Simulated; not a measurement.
InP, InAs, InSb, InBi: one prototype (honeycomb monolayer), with P, As, Sb, Bi on the same site. Each was relaxed with r2SCAN, and the gaps are read on those cells (d direct, i indirect). Simulated, non-magnetic, generated structures, which need not be known phases.

```json
{"compound": "InP", "a (Å)": "4.196", "gap, PBE (eV)": "1.02 i (K → Γ)", "gap, r2SCAN (eV)": "1.46 i (K → Γ)", "gap, HSE06 (eV)": "1.86 i (K → Γ)"}
{"compound": "InAs", "a (Å)": "4.316", "gap, PBE (eV)": "0.81 i (K → Γ)", "gap, r2SCAN (eV)": "1.21 i (K → Γ)", "gap, HSE06 (eV)": "1.52 i (K → Γ)"}
{"compound": "InSb", "a (Å)": "4.630", "gap, PBE (eV)": "0.75 d (Γ)", "gap, r2SCAN (eV)": "1.11 d (Γ)", "gap, HSE06 (eV)": "1.35 i (K → Γ)"}
{"compound": "InBi", "a (Å)": "4.749", "gap, PBE (eV)": "0.19 d (Γ)", "gap, r2SCAN (eV)": "0.45 d (Γ)", "gap, HSE06 (eV)": "0.65 d (Γ)"}
```

From InP to InAs, a changes by +0.120 Å and the HSE06 gap by -0.34 eV. From InAs to InSb, a changes by +0.314 Å and the HSE06 gap by -0.17 eV. From InSb to InBi, a changes by +0.119 Å and the HSE06 gap by -0.70 eV.

Spin-orbit coupling is left out; in compounds of Pb, Bi, Tl or Hg it can lower a gap by up to about 1 eV, split its edges or invert the bands.

The meshes of the hybrids are coarse, so their gaps aren't converged to the digits shown.

Timing: 20 timed runs behind this (inputs of 2 atoms) took 5.6 to 63 s of wall time each (median 17 s), on 2 threads of AMD EPYC 7R13 (Zen 3), plus one NVIDIA H100 GPU for 12 of the runs. The hosts were shared, and the program was a development build.
